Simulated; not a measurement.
# Co: LDA, GGA and meta-GGA on one cell

How much do pressure and electronic structure of Co hang on the functional? The cell is held and solved under LDA, PBEsol, r²SCAN. Some runs scale the volume too.

Method: DFT, scalar-relativistic, functionals as named in each step.

1 further run of the same task is left out (set aside as unsound or not needed).

**1. The starting structure**

Symmetry: Im-3m, No. 229, cubic system. The conventional cell has a = 2.812 Å, b = 2.812 Å, c = 2.812 Å, α = 90.00°, β = 90.00°, γ = 90.00°. Around Co (site symmetry m-3m) lie 8 Co at 2.43 Å.

Coordinates:

```
Co
1.0
    -1.40579    1.40579    1.40579
     1.40579   -1.40579    1.40579
     1.40579    1.40579   -1.40579
Co
1
Direct
  0.00000 0.00000 0.00000
```

**2. LDA, LAPW**

input.yaml

```yaml
crystal:
  lattice:
    - [-1.4057930516, 1.4057930516, 1.4057930516]
    - [1.4057930516, -1.4057930516, 1.4057930516]
    - [1.4057930516, 1.4057930516, -1.4057930516]
  atoms:
    - { symbol: Co, position: [0.0, 0.0, 0.0], spin: 2.0 }
magnetization:
  spin_polarized: true
kpoints:
  mp_grid: { grid: [16, 16, 16] }
  band_path:
    path:
      - [0.0, 0.0, 0.0]
      - [0.5, -0.5, 0.5]
      - [0.0, 0.0, 0.5]
      - [0.0, 0.0, 0.0]
      - [0.25, 0.25, 0.25]
      - [0.5, -0.5, 0.5]
      - [0.25, 0.25, 0.25]
      - [0.0, 0.0, 0.5]
    npoints: 5
scf:
  occupations: { method: fermi_dirac, width: 0.08 }
hamiltonian:
  xc: lda
  pseudopotentials: { kind: all_electron, lapw: { basis_error: 0.001 } }
output:
  forces: true
  stress: true
  eigenvalues: true
```

Standard output (excerpt; [...] marks lines left out):

```text
LAPW: plane waves up to 9.230 Å⁻¹, error target 1.0e-3 eV per atom; small_component_spin mean_spin; Co in spheres of 1.217 Å, 17 of its electrons in bands, Dirac shells []
[...]
Pseudopotentials: kind: all_electron
Pseudopotential: Co, LAPW, valence charge 17, Koelling and Harmon's equation, gaussian nucleus
Functional definition: SPW92
[...]
Crystal: 1 atoms, lattice volume = 11.113 Å³
Basis set: ecut = 324.58834622599005 eV, 141 PW (Γ), exchange–correlation at level 2
Bands: 14, of which v1, the nominal top of the filled ones, is band 9 counted from 1 (8 counted from 0)
Symmetry: 48 space group operations
Space group: Im-3m (ITA 229), of the structure as read, at distance tolerance 2.2e-5 Å
Magnetic group: BNS 229.140 (UNI 1642), of the structure as read, at distance tolerance 2.2e-5 Å
k-points: 145 of 4096
[...]
Starting moments: Σ|m| = 2 μB on 1 of 1 site
[...]
SCF iter   1: F=—  HF=-37854.077586 eV  |F-HF|=—  |Δ(HF+E_count)|=         —  Δρ=1.40e-2 (↑1.26e-2 ↓1.40e-2)  dr2=2.24e-3  dr2_m=1.63e-2  M=1.724 μB ∫|m|=1.764 μB  β_m=0.30  ethr=1.31e-5  ⟨swp⟩=3.8  Hψ=32963  notcnv=0
[...]
the basis was enlarged: its passes take 601.0 KiB over the memory plan, 2 of 2 planned eigensolver slots
[...]
SCF iter   8: F=-37854.114151 eV  HF=-37854.114151 eV  |F-HF|=4.15e-10  |Δ(HF+E_count)|=   5.79e-9  Δρ=2.86e-7 (↑2.86e-7 ↓1.92e-7)  dr2=2.30e-12  dr2_m=5.09e-12  M=1.704 μB ∫|m|=1.796 μB  ethr=1.00e-12  ⟨swp⟩=3.0  Hψ=11879  notcnv=0
[...]
NSCF: frozen V_eff on 36 k-points
SCF converged after 8 iterations
Magnetization: 1.7039 μB (9.3519 up, 7.6481 down)
Absolute magnetization: 1.7963 μB (∫|ρ↑−ρ↓|)
Spin contamination: 0.0195 ħ² per cell (⟨S²⟩ above its minimum at these occupations)
Per-site moments (μB) at R_I (Å): [(1.7443100649536731, 1.217452477007784)]
Free energy (F): -37854.114151 eV
[...]
E sigma→0 (E₀):  -37854.096786 eV
Entropy (-TS):   -0.034729 eV (-34.729 meV/atom)
Fermi energy:    18.389039 eV
[...]
--- Forces (eV/Å), atoms counted from 1 ---
  atom   1  Co     0.00000000    -0.00000000     0.00000000
[...]
--- Stress (GPa, compression-positive) ---
      -18.180313      -0.000000      -0.000000
       -0.000000     -18.180313      -0.000000
       -0.000000      -0.000000     -18.180313
  P = ⅓ Tr σ = -18.1803 GPa (-181.803 kbar)
--- Band table (eV; the first three rows and the last of 290) ---
  k-point 0 ↑: bands = ["-77.1118", "-40.5955", "-40.5955", "-40.5955", "9.1738", "15.4698", "15.4698", "15.4698", "16.6806", "16.6806", "43.3095", "43.3095", "43.3095", "48.4196"]
[...]
```

Wall time 21 s (1 thread, shared host).

This run gives: pressure -18.18 GPa; no gap; spin moments Co 1.74 μB.

**3. LDA, PAW**

input.yaml: that of step 2 with these lines changed.

```diff
@@ -26,3 +26,3 @@
   xc: lda
-  pseudopotentials: { kind: all_electron, lapw: { basis_error: 0.001 } }
+  pseudopotentials: { kind: paw }
 output:
@@ -31 +31,2 @@
   eigenvalues: true
+  efg: { contact_densities: true }
```

Standard output:

```text
Engine: dft
Pseudopotentials: kind: paw
Pseudopotential: Co, paw, valence charge 17, recommended cutoff 420 eV (normal)
[... 1 set-up line as earlier in the session ...]
  exchange = slater_x
  correlation = pw_c
Crystal: 1 atoms, lattice volume = 11.113 Å³
Basis set: ecut = 420 eV, 225 PW (Γ)
Bands: 14, of which v1, the nominal top of the filled ones, is band 9 counted from 1 (8 counted from 0)
[... 2 set-up lines as earlier in the session ...]
Magnetic group: BNS 229.140 (UNI 1642), of the structure as read, at distance tolerance 2.2e-5 Å
k-points: 145 of 4096
Non-local potential: Co, projectors of the file, l = 0: 3, l = 1: 2, l = 2: 3, l = 3: 1
PAW form: soft (Blöchl's): semilocal exchange-correlation on the pseudo side does not see the compensation charge
PAW frozen core: Co, regenerated for the run's functional, and the local potential with it (the file was generated under x = pbe(κ = 0.804, μ = 0.2195149727645171), c = pbe(β = 0.06672455060314922))
PAW one-centre angular grid: Co, 590 points (default); XC on 64 Gauss nodes
Initial density: superposition of atomic densities (chi_scale 0.1, normalization cell)
Starting moments: Σ|m| = 2 μB on 1 of 1 site
Initial wavefunctions: pseudopotential atomic-orbital guess
Functional: x = slater, c = lda
SCF iter   1: F=—  HF=-5062.421242 eV  |F-HF|=—  |Δ(HF+E_count)|=         —  Δρ=1.11e-1 (↑4.94e-2 ↓1.11e-1)  dr2=1.55e0  dr2_m=1.16e-1  M=1.911 μB ∫|m|=1.953 μB  β_m=0.30  ethr=3.10e-3  ⟨swp⟩=5.0  Hψ=19935  notcnv=0
Mixer restart at iter 1: flushing history
preconditioner: auto → none  [metal: Δε(μ)=0.011 eV  Ē_g=15.075 eV  σ=0.080 eV  W_gap=0.04  n_scr=0 (ndim 8)  ℏωp=33.4 eV  f_vac=0.000  D(μ)=1.30/eV (n_scr^D=18)]
SCF iter   2: F=—  HF=-5061.827635 eV  |F-HF|=—  |Δ(HF+E_count)|=   5.94e-1  Δρ=4.58e-2 (↑4.58e-2 ↓1.73e-2)  dr2=1.15e-1  dr2_m=6.15e-2  M=1.871 μB ∫|m|=1.927 μB  β_m=0.28  ethr=3.10e-3  ⟨swp⟩=3.0  Hψ=10292  notcnv=0  defer=104
SCF iter   3: F=—  HF=-5062.089999 eV  |F-HF|=—  |Δ(HF+E_count)|=   2.62e-1  Δρ=2.01e-2 (↑2.01e-2 ↓1.62e-2)  dr2=8.59e-3  dr2_m=2.76e-2  M=1.850 μB ∫|m|=1.910 μB  β_m=0.51  ethr=6.79e-4  ⟨swp⟩=2.5  Hψ=8009  notcnv=0  defer=104
SCF iter   4: F=—  HF=-5062.512052 eV  |F-HF|=—  |Δ(HF+E_count)|=   4.22e-1  Δρ=1.63e-2 (↑5.95e-3 ↓1.63e-2)  dr2=2.68e-2  dr2_m=6.21e-3  M=1.754 μB ∫|m|=1.836 μB  β_m=0.76  ethr=5.05e-5  ⟨swp⟩=2.1  Hψ=8210  notcnv=0  defer=106
SCF iter   5: F=—  HF=-5062.572610 eV  |F-HF|=—  |Δ(HF+E_count)|=   6.06e-2  Δρ=9.01e-3 (↑5.41e-3 ↓9.01e-3)  dr2=1.35e-2  dr2_m=6.45e-4  M=1.722 μB ∫|m|=1.811 μB  β_m=0.86  ethr=5.05e-5  ⟨swp⟩=2.4  Hψ=8099  notcnv=0  defer=111
SCF iter   6: F=—  HF=-5062.584779 eV  |F-HF|=—  |Δ(HF+E_count)|=   1.22e-2  Δρ=1.74e-3 (↑1.74e-3 ↓1.18e-3)  dr2=2.00e-5  dr2_m=2.13e-4  M=1.704 μB ∫|m|=1.796 μB  β_m=0.93  ethr=5.05e-5  ⟨swp⟩=2.2  Hψ=7380  notcnv=0  defer=114
SCF iter   7: F=—  HF=-5062.584765 eV  |F-HF|=—  |Δ(HF+E_count)|=   1.40e-5  Δρ=4.13e-4 (↑4.13e-4 ↓3.00e-4)  dr2=1.07e-6  dr2_m=1.29e-5  M=1.704 μB ∫|m|=1.796 μB  β_m=0.96  ethr=1.17e-7  ⟨swp⟩=2.1  Hψ=5890  notcnv=0  defer=114
SCF iter   8: F=—  HF=-5062.584764 eV  |F-HF|=—  |Δ(HF+E_count)|=   1.25e-6  Δρ=1.69e-4 (↑1.04e-4 ↓1.69e-4)  dr2=4.47e-6  dr2_m=1.33e-7  M=1.704 μB ∫|m|=1.797 μB  β_m=0.89  ethr=6.27e-9  ⟨swp⟩=2.1  Hψ=6323  notcnv=0  defer=114
SCF iter   9: F=—  HF=-5062.584763 eV  |F-HF|=—  |Δ(HF+E_count)|=   1.26e-7  Δρ=1.36e-5 (↑1.36e-5 ↓1.04e-5)  dr2=2.89e-8  dr2_m=4.21e-10  M=1.704 μB ∫|m|=1.797 μB  β_m=0.95  ethr=6.27e-9  ⟨swp⟩=2.1  Hψ=6606  notcnv=0  defer=114
SCF iter  10: F=-5062.584763 eV  HF=-5062.584763 eV  |F-HF|=2.24e-10  |Δ(HF+E_count)|=   2.57e-9  Δρ=1.32e-6 (↑1.02e-6 ↓1.32e-6)  dr2=2.57e-10  dr2_m=3.67e-12  M=1.704 μB ∫|m|=1.797 μB  ethr=1.70e-10  ⟨swp⟩=3.1  Hψ=13574  notcnv=0
SCF 1 converged in 10 iterations: F = -5062.584763 eV  dr2 = 2.57e-10
NSCF: frozen V_eff on 36 k-points
SCF converged after 10 iterations
Magnetization: 1.7044 μB (9.3522 up, 7.6478 down)
Absolute magnetization: 1.7966 μB (∫|ρ↑−ρ↓|, with the PAW one-centre terms)
Spin contamination: 0.0194 ħ² per cell (⟨S²⟩ above its minimum at these occupations)
Per-site moments (μB) at R_I (Å): [(1.745779081009101, 1.0043983084981298)]
Free energy (F): -5062.584763 eV
Harris-Foulkes:  -5062.584763 eV  (|F-HF|=2.24e-10)
Internal energy: -5062.550000 eV  (E = F + TS)
E sigma→0 (E₀):  -5062.567381 eV
Entropy (-TS):   -0.034764 eV (-34.764 meV/atom)
Fermi energy:    18.009175 eV
--- Per-component energies (eV) ---
  E_band       = -255.561897
  E_kinetic    = 452.721035
  E_local      = -2870.014289  (includes V_loc(G=0)·N_el)
  E_nonlocal   = 459.679681
  E_hartree    = 1197.290390
  E_xc         = -157.160066
  E_vxc        = -204.019495  (∫ρ·V_xc dr)
  E_paw        = -1452.225693  (= ΣΔE_a)
  E_vpaw       = -488.508540  (= ΣTr[D̂ρ^β])
  E_aug_tail   = 0.000031  (compensation charges beyond the density's cutoff)
  E_ewald      = -2693.259339
  E_core_change = 0.418251  (= ΣΔE_core)
  E_smearing   = -0.034764  (= −TS)
  E_closure    = 0.000000  (closes the sum)
  Σ components = -5062.584763   (vs F -5062.584763, Δ=0.00e0)
--- Forces (eV/Å), atoms counted from 1 ---
  atom   1  Co    -0.00000000     0.00000000     0.00000000
  max |Σ_I F_I| component: 6.57e-32 eV/Å
--- Stress (GPa, compression-positive) ---
      -18.034485       0.000000       0.000000
       -0.000000     -18.034485       0.000000
        0.000000      -0.000000     -18.034485
  P = ⅓ Tr σ = -18.0345 GPa (-180.345 kbar)
--- PAW observables at the nuclei: V_zz in 10²¹ V/m², potentials from the cell's mean, atoms counted from 1 ---
  atom   1  Co V_zz =    -0.000000   η = 0.0000   by run symmetry: forbidden
            electrostatic potential = -3391.950453 V   contact ρ = 114057.426211 e/Å³   contact ρ_s (e/Å³): all electrons -2.472926, valence +2.160198
--- Band table (eV; the first three rows and the last of 290) ---
  k-point 0 ↑: bands = ["-77.5065", "-40.9808", "-40.9808", "-40.9808", "8.7832", "15.0864", "15.0864", "15.0864", "16.3033", "16.3033", "42.9410", "42.9410", "42.9410", "47.9541"]
  k-point 1 ↑: bands = ["-77.5044", "-40.9927", "-40.9848", "-40.9807", "8.9450", "15.0465", "15.0840", "15.1667", "16.2634", "16.3065", "41.7789", "42.6775", "42.7778", "46.9167"]
  k-point 2 ↑: bands = ["-77.4983", "-41.0267", "-40.9963", "-40.9806", "9.4193", "14.9335", "15.0632", "15.3995", "16.1754", "16.3168", "39.2046", "41.7291", "42.3961", "44.9426"]
  k-point 144 ↓: bands = ["-75.3684", "-39.2400", "-39.2400", "-39.2400", "14.1842", "14.1842", "19.0428", "19.0428", "19.0428", "27.5004", "27.5004", "27.5004", "33.9507", "33.9507"]
```

Run time: 7 s. Hardware: 1 thread, shared host.

This run gives: pressure -18.03 GPa; no gap; spin moments Co 1.75 μB.

**4. PBEsol, LAPW**

input.yaml: that of step 3 with these lines changed.

```diff
@@ -25,4 +25,4 @@
 hamiltonian:
-  xc: lda
-  pseudopotentials: { kind: paw }
+  xc: pbesol
+  pseudopotentials: { kind: all_electron, lapw: { basis_error: 0.001 } }
 output:
@@ -31,2 +31 @@
   eigenvalues: true
-  efg: { contact_densities: true }
```

Standard output (excerpt; [...] marks lines left out):

```text
LAPW: plane waves up to 9.228 Å⁻¹, error target 1.0e-3 eV per atom; small_component_spin mean_spin; Co in spheres of 1.217 Å, 17 of its electrons in bands, Dirac shells []
[...]
[... 2 set-up lines as earlier in the session ...]
Functional definition: PBEsol
[...]
Crystal: 1 atoms, lattice volume = 11.113 Å³
Basis set: ecut = 324.47185279145754 eV, 141 PW (Γ), exchange–correlation at level 2
Bands: 14, of which v1, the nominal top of the filled ones, is band 9 counted from 1 (8 counted from 0)
[... 2 set-up lines as earlier in the session ...]
Magnetic group: BNS 229.140 (UNI 1642), of the structure as read, at distance tolerance 2.2e-5 Å
k-points: 145 of 4096
[...]
Starting moments: Σ|m| = 2 μB on 1 of 1 site
[...]
NSCF: frozen V_eff on 36 k-points
SCF converged after 8 iterations
Magnetization: 1.7583 μB (9.3792 up, 7.6208 down)
Absolute magnetization: 1.8843 μB (∫|ρ↑−ρ↓|)
Spin contamination: 0.0259 ħ² per cell (⟨S²⟩ above its minimum at these occupations)
Per-site moments (μB) at R_I (Å): [(1.8108645979433629, 1.2174524770077886)]
Free energy (F): -37884.318832 eV
[...]
E sigma→0 (E₀):  -37884.302366 eV
Entropy (-TS):   -0.032931 eV (-32.931 meV/atom)
Fermi energy:    18.713546 eV
[...]
--- Forces (eV/Å), atoms counted from 1 ---
  atom   1  Co     0.00000000    -0.00000000     0.00000000
[...]
--- Stress (GPa, compression-positive) ---
       -9.901612      -0.000000      -0.000000
       -0.000000      -9.901612      -0.000000
       -0.000000      -0.000000      -9.901612
  P = ⅓ Tr σ = -9.9016 GPa (-99.016 kbar)
--- Band table (eV; the first three rows and the last of 290) ---
  k-point 0 ↑: bands = ["-77.4617", "-40.6789", "-40.6789", "-40.6789", "9.4075", "15.6733", "15.6733", "15.6733", "16.7855", "16.7855", "43.5228", "43.5228", "43.5228", "48.5955"]
[...]
```

Run time: 21 s. Hardware: 1 thread, shared host.

Read from it: pressure -9.90 GPa; no gap; spin moments Co 1.81 μB.

**5. PBEsol, PAW**

input.yaml: that of step 4 with these lines changed.

```diff
@@ -26,3 +26,3 @@
   xc: pbesol
-  pseudopotentials: { kind: all_electron, lapw: { basis_error: 0.001 } }
+  pseudopotentials: { kind: paw }
 output:
@@ -31 +31,2 @@
   eigenvalues: true
+  efg: { contact_densities: true }
```

Standard output:

```text
[... 4 set-up lines as earlier in the session ...]
  exchange = pbesol_x
  correlation = pbesol_c
Crystal: 1 atoms, lattice volume = 11.113 Å³
Basis set: ecut = 420 eV, 225 PW (Γ), exchange–correlation on 36×36×36 points (8 copies of the dense FFT grid, shifted against one another)
Bands: 14, of which v1, the nominal top of the filled ones, is band 9 counted from 1 (8 counted from 0)
[... 2 set-up lines as earlier in the session ...]
Magnetic group: BNS 229.140 (UNI 1642), of the structure as read, at distance tolerance 2.2e-5 Å
k-points: 145 of 4096
[... 5 set-up lines as earlier in the session ...]
Starting moments: Σ|m| = 2 μB on 1 of 1 site
[... 1 set-up line as earlier in the session ...]
Functional: x = pbesol(κ = 0.804, μ = 0.12345679012345678), c = pbesol(β = 0.046)
SCF iter   1: F=—  HF=-5092.774121 eV  |F-HF|=—  |Δ(HF+E_count)|=         —  Δρ=1.17e-1 (↑4.28e-2 ↓1.17e-1)  dr2=1.58e0  dr2_m=1.59e-1  M=1.946 μB ∫|m|=1.997 μB  β_m=0.30  ethr=3.10e-3  ⟨swp⟩=5.1  Hψ=19819  notcnv=0
Mixer restart at iter 1: flushing history
preconditioner: auto → none  [metal: Δε(μ)=0.017 eV  Ē_g=15.073 eV  σ=0.080 eV  W_gap=0.05  n_scr=0 (ndim 8)  ℏωp=33.4 eV  f_vac=0.000  D(μ)=1.25/eV (n_scr^D=18)]
SCF iter   2: F=—  HF=-5092.165181 eV  |F-HF|=—  |Δ(HF+E_count)|=   6.09e-1  Δρ=4.99e-2 (↑4.99e-2 ↓1.88e-2)  dr2=1.07e-1  dr2_m=8.43e-2  M=1.902 μB ∫|m|=1.972 μB  β_m=0.28  ethr=3.10e-3  ⟨swp⟩=3.1  Hψ=10301  notcnv=0  defer=101
SCF iter   3: F=—  HF=-5092.424251 eV  |F-HF|=—  |Δ(HF+E_count)|=   2.59e-1  Δρ=2.46e-2 (↑2.46e-2 ↓1.99e-2)  dr2=8.30e-3  dr2_m=4.35e-2  M=1.889 μB ∫|m|=1.966 μB  β_m=0.55  ethr=6.30e-4  ⟨swp⟩=2.5  Hψ=8211  notcnv=0  defer=101
SCF iter   4: F=—  HF=-5092.835304 eV  |F-HF|=—  |Δ(HF+E_count)|=   4.11e-1  Δρ=1.49e-2 (↑6.03e-3 ↓1.49e-2)  dr2=2.57e-2  dr2_m=4.35e-3  M=1.798 μB ∫|m|=1.909 μB  β_m=0.77  ethr=4.88e-5  ⟨swp⟩=2.1  Hψ=8196  notcnv=0  defer=102
SCF iter   5: F=—  HF=-5092.867687 eV  |F-HF|=—  |Δ(HF+E_count)|=   3.24e-2  Δρ=9.51e-3 (↑6.18e-3 ↓9.51e-3)  dr2=1.58e-2  dr2_m=6.25e-4  M=1.776 μB ∫|m|=1.895 μB  β_m=0.89  ethr=4.88e-5  ⟨swp⟩=1.9  Hψ=6036  notcnv=0  defer=102
SCF iter   6: F=—  HF=-5092.877123 eV  |F-HF|=—  |Δ(HF+E_count)|=   9.44e-3  Δρ=9.85e-4 (↑9.85e-4 ↓1.81e-4)  dr2=8.48e-5  dr2_m=1.82e-5  M=1.758 μB ∫|m|=1.883 μB  β_m=0.94  ethr=4.88e-5  ⟨swp⟩=2.2  Hψ=7305  notcnv=0  defer=113
SCF iter   7: F=—  HF=-5092.877135 eV  |F-HF|=—  |Δ(HF+E_count)|=   1.20e-5  Δρ=3.09e-4 (↑3.09e-4 ↓1.40e-4)  dr2=2.95e-6  dr2_m=4.91e-6  M=1.757 μB ∫|m|=1.883 μB  β_m=0.97  ethr=4.99e-7  ⟨swp⟩=2.2  Hψ=5806  notcnv=0  defer=113
SCF iter   8: F=—  HF=-5092.877134 eV  |F-HF|=—  |Δ(HF+E_count)|=   9.68e-7  Δρ=2.66e-5 (↑2.66e-5 ↓2.62e-5)  dr2=5.61e-8  dr2_m=1.01e-8  M=1.758 μB ∫|m|=1.883 μB  β_m=0.85  ethr=1.74e-8  ⟨swp⟩=1.9  Hψ=5125  notcnv=0  defer=113
SCF iter   9: F=-5092.877134 eV  HF=-5092.877134 eV  |F-HF|=1.07e-9  |Δ(HF+E_count)|=   2.41e-8  Δρ=7.26e-6 (↑7.26e-6 ↓6.71e-6)  dr2=3.89e-9  dr2_m=9.39e-10  M=1.758 μB ∫|m|=1.883 μB  ethr=3.30e-10  ⟨swp⟩=3.0  Hψ=13751  notcnv=0
SCF 1 converged in 9 iterations: F = -5092.877134 eV  dr2 = 3.89e-9
NSCF: frozen V_eff on 36 k-points
SCF converged after 9 iterations
Magnetization: 1.7576 μB (9.3788 up, 7.6212 down)
Absolute magnetization: 1.8831 μB (∫|ρ↑−ρ↓|, with the PAW one-centre terms)
Spin contamination: 0.0257 ħ² per cell (⟨S²⟩ above its minimum at these occupations)
Per-site moments (μB) at R_I (Å): [(1.8155604924093918, 1.0043983084981298)]
Free energy (F): -5092.877134 eV
Harris-Foulkes:  -5092.877134 eV  (|F-HF|=1.07e-9)
Internal energy: -5092.844117 eV  (E = F + TS)
E sigma→0 (E₀):  -5092.860626 eV
Entropy (-TS):   -0.033017 eV (-33.017 meV/atom)
Fermi energy:    18.334133 eV
--- Per-component energies (eV) ---
  E_band       = -254.160594
  E_kinetic    = 452.487738
  E_local      = -2864.803842  (includes V_loc(G=0)·N_el)
  E_nonlocal   = 456.005039
  E_hartree    = 1196.288684
  E_xc         = -157.339841
  E_vxc        = -203.959414  (∫ρ·V_xc dr)
  E_paw        = -1482.411037  (= ΣΔE_a)
  E_vpaw       = -486.469105  (= ΣTr[D̂ρ^β])
  E_aug_tail   = 0.000061  (compensation charges beyond the density's cutoff)
  E_ewald      = -2693.259339
  E_core_change = 0.188419  (= ΣΔE_core)
  E_smearing   = -0.033017  (= −TS)
  E_closure    = -0.000000  (closes the sum)
  Σ components = -5092.877134   (vs F -5092.877134, Δ=0.00e0)
--- Forces (eV/Å), atoms counted from 1 ---
  atom   1  Co    -0.00000000     0.00000000     0.00000000
  max |Σ_I F_I| component: 9.45e-32 eV/Å
--- Stress (GPa, compression-positive) ---
       -9.831728       0.000000      -0.000000
        0.000000      -9.831728       0.000000
        0.000000      -0.000000      -9.831728
  P = ⅓ Tr σ = -9.8317 GPa (-98.317 kbar)
--- PAW observables at the nuclei: V_zz in 10²¹ V/m², potentials from the cell's mean, atoms counted from 1 ---
  atom   1  Co V_zz =    +0.000000   η = 0.0000   by run symmetry: forbidden
            electrostatic potential = -3392.014438 V   contact ρ = 114444.375502 e/Å³   contact ρ_s (e/Å³): all electrons -2.669567, valence +2.179829
--- Band table (eV; the first three rows and the last of 290) ---
  k-point 0 ↑: bands = ["-77.8434", "-41.0547", "-41.0547", "-41.0547", "9.0187", "15.2912", "15.2912", "15.2912", "16.4179", "16.4179", "43.1568", "43.1568", "43.1568", "48.1380"]
  k-point 1 ↑: bands = ["-77.8413", "-41.0664", "-41.0587", "-41.0546", "9.1804", "15.2515", "15.2886", "15.3707", "16.3787", "16.4210", "41.9907", "42.8905", "42.9946", "47.1713"]
  k-point 2 ↑: bands = ["-77.8354", "-41.0997", "-41.0700", "-41.0545", "9.6546", "15.1393", "15.2662", "15.6016", "16.2940", "16.4314", "39.4222", "41.9431", "42.6140", "45.2699"]
  k-point 144 ↓: bands = ["-75.5653", "-39.1561", "-39.1561", "-39.1561", "14.5029", "14.5029", "19.3227", "19.3227", "19.3227", "27.6740", "27.6740", "27.6740", "34.0560", "34.0560"]
```

It took 6.5 s on 1 thread, shared host.

Read from it: pressure -9.83 GPa; no gap; spin moments Co 1.82 μB.

**6. PBEsol, LAPW, volume × 0.96**

input.yaml

```yaml
crystal:
  lattice:
    - [-1.3867935192, 1.3867935192, 1.3867935192]
    - [1.3867935192, -1.3867935192, 1.3867935192]
    - [1.3867935192, 1.3867935192, -1.3867935192]
  atoms:
    - { symbol: Co, position: [0.0, 0.0, 0.0], spin: 2.0 }
magnetization:
  spin_polarized: true
kpoints:
  mp_grid: { grid: [16, 16, 16] }
scf:
  occupations: { method: fermi_dirac, width: 0.08 }
hamiltonian:
  xc: pbesol
  pseudopotentials: { kind: all_electron, lapw: { basis_error: 0.001 } }
output:
  forces: true
  stress: true
  eigenvalues: true
```

Standard output (excerpt; [...] marks lines left out):

```text
LAPW: plane waves up to 9.375 Å⁻¹, error target 1.0e-3 eV per atom; small_component_spin mean_spin; Co in spheres of 1.201 Å, 17 of its electrons in bands, Dirac shells []
[...]
[... 3 set-up lines as earlier in the session ...]
[...]
Crystal: 1 atoms, lattice volume = 10.668 Å³
Basis set: ecut = 334.894212081457 eV, 141 PW (Γ), exchange–correlation at level 2
Bands: 14, of which v1, the nominal top of the filled ones, is band 9 counted from 1 (8 counted from 0)
[... 2 set-up lines as earlier in the session ...]
Magnetic group: BNS 229.140 (UNI 1642), of the structure as read, at distance tolerance 2.2e-5 Å
k-points: 145 of 4096
[...]
Starting moments: Σ|m| = 2 μB on 1 of 1 site
[...]
SCF converged after 8 iterations
Magnetization: 1.7159 μB (9.3579 up, 7.6421 down)
Absolute magnetization: 1.8340 μB (∫|ρ↑−ρ↓|)
Spin contamination: 0.0233 ħ² per cell (⟨S²⟩ above its minimum at these occupations)
Per-site moments (μB) at R_I (Å): [(1.766048438756588, 1.2009983995345441)]
Free energy (F): -37884.335533 eV
[...]
E sigma→0 (E₀):  -37884.319667 eV
Entropy (-TS):   -0.031733 eV (-31.733 meV/atom)
Fermi energy:    19.645713 eV
[...]
--- Forces (eV/Å), atoms counted from 1 ---
  atom   1  Co     0.00000000    -0.00000000    -0.00000000
[...]
--- Stress (GPa, compression-positive) ---
       -1.789022       0.000000      -0.000000
        0.000000      -1.789022      -0.000000
       -0.000000      -0.000000      -1.789022
  P = ⅓ Tr σ = -1.7890 GPa (-17.890 kbar)
--- Band table (eV; the first three rows and the last of 290) ---
  k-point 0 ↑: bands = ["-76.5332", "-39.7244", "-39.7244", "-39.7244", "10.0952", "16.5532", "16.5532", "16.5532", "17.7574", "17.7574", "44.8534", "44.8534", "44.8534", "50.2216"]
[...]
```

Run time: 21 s. Hardware: 1 thread, shared host.

In short: pressure -1.79 GPa; no gap; spin moments Co 1.77 μB.

[end of part 1 of 2]
